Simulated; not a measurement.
The elements of this relaxed trial crystal are hidden behind letters.

```
lattice vectors (Å)
  -2.1250    2.1250    2.1250
   2.1250   -2.1250    2.1250
   2.1250    2.1250   -2.1250
fractional positions
X 0.0000 0.0000 0.0000
Z 0.0000 0.5000 0.5000
Z 0.5000 0.0000 0.5000
Z 0.5000 0.5000 0.0000
```

Theory: DFT PBE, scalar-relativistic, plane waves, PAW, and for the lanthanide a 4f-in-core norm-conserving potential. Plane waves to 690 eV, a 16×16×16 mesh through Γ for the 4-atom cell and 0.10 eV Gaussian smearing; no spin polarisation.

| Property | Result |
| --- | --- |
| Space group | Im-3m (No. 229) |
| Conventional cell | a = 4.250 Å |
| Volume per atom | 9.60 Å³ |
| Density | 7.44 g/cm³ |
| Energy over the elements | −0.04 eV/atom |
| Gap on the 16×16×16 mesh of the 4-atom cell | 0 eV (the bands overlap slightly) |

Energies are uncorrected and count from the elements' standard states at the same level.

Task: X is a lanthanide and Z is an s-block element of period 1. Which elements are they?

Result: X = Tm, Z = H, so the formula is TmH3. Density times volume gives a mean mass of 7.44 × 9.60/1.6605 = 43.0 u per atom, and this set has 43.0 u. Among the elements that the hints allow, noble gases aside, only these give it. Tm has 6 H at 2.13 Å; H is surrounded by 2 Tm at 2.13 Å and 4 H at 2.13 Å.

The zero gap may come from the functional, which often closes small gaps. A structure relaxed within its symmetry needn't be a true minimum. Another cell of TmH3 relaxed alike, in Pm-3n, lies 0.50 eV/atom lower, so this cell isn't the stable form at this level.

The lanthanide is trivalent by construction, without f bands, f moments or other valences. The reference runs of the other elements, and any phases without the lanthanide, used 420 eV, which shifts energies against them by under 10 meV/atom. The lanthanide's reference is the lowest of its hcp, dhcp and fcc cells.

Wall times, where recorded: PBE single point (4 atoms), 2.7 s; PBE cell relaxation (3 runs, 4 to 8 atoms), 9.1 to 68 s each. They ran on one thread of Intel Xeon at 2.5 GHz (Skylake/Cascade Lake). Launch command: `dft run input.yaml --threads 1 --pin off --max-ram 2560MiB --backend cpu --events-out ev --progress --plain --runs-dir out`. This isn't a like-for-like benchmark. The hosts were shared with other jobs. The program was a development build.
